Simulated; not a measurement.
## Relaxing vanadium (simple cubic)

These are results of an electronic-structure code, DFT, revPBE, plane waves (420 eV) with PAW, scalar-relativistic, not measurements. (PAW data from PBE, frozen cores regenerated.)

k-point mesh 13×13×13, Fermi-Dirac smearing 0.1 eV, no spin polarisation. Cell and atoms relax.

Starting structure:

```
V
1.0
     2.46252    0.00000    0.00000
     0.00000    2.46252    0.00000
     0.00000    0.00000    2.46252
V
1
Cartesian
  0.0000 0.0000 0.0000
```

Question: What cell does the relaxation end in?

Answer: Pm-3m with a = 2.463 Å; 14.95 Å³ per atom against 14.93 at the start (0.1 %).

Question: How much energy does the relaxation gain?

Answer: 0.0 meV per atom.

Cost: the revPBE relaxation behind this took 1.1 s (wall time) on 2 threads of Intel Xeon 6975P-C (Granite Rapids). The host was shared, and the program was a development build.
